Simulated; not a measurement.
The calculation used DFT PBE, scalar-relativistic, plane waves, PAW. All cells share a 420 eV cutoff and Γ-centred k meshes spaced at most about 0.3 Å⁻¹ (2π included). No spin polarisation.

Temperature and zero-point effects are left out.

Task: Which of these relaxed structures of SnPb3O4 is the lowest in energy?
A. Space group P4mm (No. 99), tetragonal, a = 5.657 Å, c = 5.457 Å. Sn has 4 O at 2.23 Å; around Pb on a site of symmetry 2mm lie 4 O at 2.35 Å; Pb on a site of symmetry 4mm is surrounded by 4 O at 2.37 Å; around O lie 1 Sn at 2.23 Å, 3 Pb at 2.35–2.37 Å and 4 O at 2.77–2.88 Å.
B. Space group P4mm (No. 99), tetragonal, a = 4.002 Å, c = 10.913 Å. Sn is surrounded by 4 O at 2.28 Å; Pb on its first site has 4 O at 2.35 Å; around Pb on its second site lie 4 O at 2.36 Å; O on its first site has 4 Pb at 2.33–2.35 Å and 4 O at 2.83 Å; 2 more sites not described.

Result: A. The other, B, lies 13 meV/atom higher. Counting O atoms around Pb and Sn (those within 1.25 times the shortest such distance or 1.15 times the sum of covalent radii): A has Sn 4, Pb 4; B has Sn 4, Pb 4. Both come from invented guesses. Shaken at random and relaxed again, B came back.

No dispersion correction is applied, so the spacing and binding between layers, chains or molecules are poorly described (P4mm at 21.8 Å³/atom), and this can change margins and order among such cells. Spin–orbit coupling, which can matter for Pb, is left out. Cells without such a test can be saddle points. Some types were kept out of the candidates beforehand, so the set may lack a known form.
